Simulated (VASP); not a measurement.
# Pt₁₂H: how does this run end? (harmonic vibrations of an adsorbate)

Pt₁₂H, slab, 13 atoms in the cell. PBE, harmonic vibrations; PAW potentials Pt, H (PBE set).

INCAR.step1:
```
SYSTEM = HPt12
PREC = Accurate ; ENCUT = 250
EDIFF = 1E-7 ; ISMEAR = 1
SIGMA = 0.1 ; LREAL = .False.
LASPH = .True. ; NELM = 100
ALGO = Normal ; LWAVE = .False.
LCHARG = .False. ; KPAR = 2
IBRION = 2 ; NSW = 100
ISIF = 2 ; EDIFFG = -0.02
POTIM = 0.5
```

INCAR.step2:
```
SYSTEM = HPt12
PREC = Accurate ; ENCUT = 250
EDIFF = 0.01 ; ISMEAR = 1
SIGMA = 0.1 ; LREAL = .False.
LASPH = .True. ; NELM = 100
ALGO = Normal ; LWAVE = .False.
LCHARG = .False. ; KPAR = 2
IBRION = 5 ; NFREE = 2
POTIM = 0.015 ; NSW = 1
```

KPOINTS:
```
k-points
0
Gamma
  4 4 1
```

POSCAR.step1:
```
HPt12
1.0
    6.3368800000      0.0000000000      0.0000000000
    3.1684400000      4.4808508196      0.0000000000
    0.0000000000      0.0000000000     19.6508508196
Pt H
12 1
Selective dynamics
Direct
    0.0000000000      0.0000000000      0.3053302910  F F F
    0.5000000000      0.0000000000      0.3053302910  F F F
    0.0000000000      0.5000000000      0.3053302910  F F F
    0.5000000000      0.5000000000      0.3053302910  F F F
   -0.2500000000      0.5000000000      0.4193419148  T T T
    0.2500000000      0.5000000000      0.4193419148  T T T
   -0.2500000000      1.0000000000      0.4193419148  T T T
    0.2500000000      1.0000000000      0.4193419148  T T T
    0.0000000000      0.0000000000      0.5333535385  T T T
    0.5000000000      0.0000000000      0.5333535385  T T T
    0.0000000000      0.5000000000      0.5333535385  T T T
    0.5000000000      0.5000000000      0.5333535385  T T T
    0.1875000000      0.1250000000      0.5587977294  T T T
```

POSCAR.step2:
```
HPt12
1.0
    6.3368800000      0.0000000000      0.0000000000
    3.1684400000      4.4808508196      0.0000000000
    0.0000000000      0.0000000000     19.6508508196
Pt H
12 1
Selective dynamics
Direct
    0.0000000000      0.0000000000      0.3053302910  F F F
    0.5000000000      0.0000000000      0.3053302910  F F F
    0.0000000000      0.5000000000      0.3053302910  F F F
    0.5000000000      0.5000000000      0.3053302910  F F F
    0.7624702273      0.4768063886      0.4151884765  F F F
    0.2607233841      0.4768063886      0.4151884765  F F F
    0.7613477935      0.9773044129      0.4225354979  F F F
    0.2623625825      0.9752748350      0.4119502135  F F F
    0.0325308685      0.9975390420      0.5297602197  F F F
    0.4699300895      0.9975390420      0.5297602197  F F F
    0.9780833048      0.5438333905      0.5276154728  F F F
    0.5180564498      0.4638871004      0.5247399904  F F F
    0.1510539754      0.1978920492      0.5768516035  T T T
```

Commands (each step's output is kept before the next begins):
```
cat potpaw_PBE.64/Pt/POTCAR potpaw_PBE.64/H/POTCAR > POTCAR
cp INCAR.step1 INCAR
cp POSCAR.step1 POSCAR
mpirun -np 8 vasp_std > vasp.out
# POSCAR: the relaxed cell, only the named atoms free
cp INCAR.step2 INCAR
cp POSCAR.step2 POSCAR
mpirun -np 8 vasp_std > vasp.out
```

## Answer

The run ends normally, but its results are wrong: frequencies followed through the series off by up to 66 cm⁻¹.

Cause: forces noisier than the displacements they should show.

Changes that mend it:
```
(step 2)
- EDIFF = 0.01
+ EDIFF = 1e-06
```

The working inputs serve as the yardstick here. Their own meshes and cutoffs needn't be converged.

Time and hardware: 3 timed runs behind this (inputs of 13 atoms) took 18 min to 3.9 h of wall time each, on 8 MPI ranks of Intel Xeon 6975P-C (Granite Rapids). For example: PBE relaxation, 3.9 h. The hosts were shared, so the times are rough.
